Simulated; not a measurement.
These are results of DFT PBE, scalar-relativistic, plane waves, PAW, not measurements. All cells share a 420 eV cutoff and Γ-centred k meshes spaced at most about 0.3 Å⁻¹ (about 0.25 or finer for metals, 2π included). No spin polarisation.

These are static total energies at zero pressure.

Compare these two cells of Cd₂Cu₂O, each relaxed at this level.

A.

```xyz
5
Lattice="3.4389 0.0000 0.0000 0.0000 3.4389 0.0000 0.0000 0.0000 6.5049" Properties=species:S:1:pos:R:3 pbc="T T T"
Cd    1.7195    1.7195    0.0000
Cd    1.7195    1.7195    3.2525
Cu    0.0000    0.0000    4.4951
Cu    0.0000    0.0000    2.0098
O     0.0000    0.0000    0.0000
```

B.

```xyz
5
Lattice="-1.9062 1.9062 5.9939 1.9062 -1.9062 5.9939 1.9062 1.9062 -5.9939" Properties=species:S:1:pos:R:3 pbc="T T T"
Cd    0.0000    0.0000    3.6890
Cd    0.0000    0.0000    8.2989
Cu    0.0000    1.9062    0.0000
Cu    1.9062    0.0000    0.0000
O     0.0000    0.0000    0.0000
```

**Question.** Which would you expect to be lower, and how large is the difference?

**Answer.** A is lower, by 56 meV/atom. A has space group P4/mmm (No. 123), 15.4 Å³/atom and no gap on its mesh; B has space group I4/mmm (No. 139), 17.4 Å³/atom and no gap. Counting Cd or Cu atoms around O (for each partner element, those within 1.25 times its shortest distance or 1.15 times the sum of covalent radii, where it is the nearest in units of that sum or under 1.3; a plus sign parts groups by distance over the sum of covalent radii), A has O 2+4 and B has O 4. The denser one is the lower, and pressure would at first widen the difference. In A, Cd on its first site is surrounded by 4 O at 2.43 Å; Cu is surrounded by 1 O at 2.01 Å, 1 Cu at 2.49 Å and 4 Cd at 2.73 Å; O is surrounded by 2 Cu at 2.01 Å and 4 Cd at 2.43 Å; 1 more site not described. In B, Cd is surrounded by 4 Cu at 2.99 Å and 4 Cd at 3.03 Å; Cu has 2 O at 1.91 Å, 4 Cu at 2.70 Å and 4 Cd at 2.99 Å; O has 4 Cu at 1.91 Å. Both come from invented guesses. The lowest form computed isn't among them: it has space group P-3m1 (No. 164), 15.2 Å³/atom and lies 18 meV/atom below the best shown.

A magnetic state wasn't ruled out in cells without spin, among them P4/mmm, I4/mmm. No Hubbard U is applied to the 3d shell of Cu. Cells relaxed within their symmetry can be saddle points. Some types were kept out of the candidates beforehand, so the set may lack a known form.
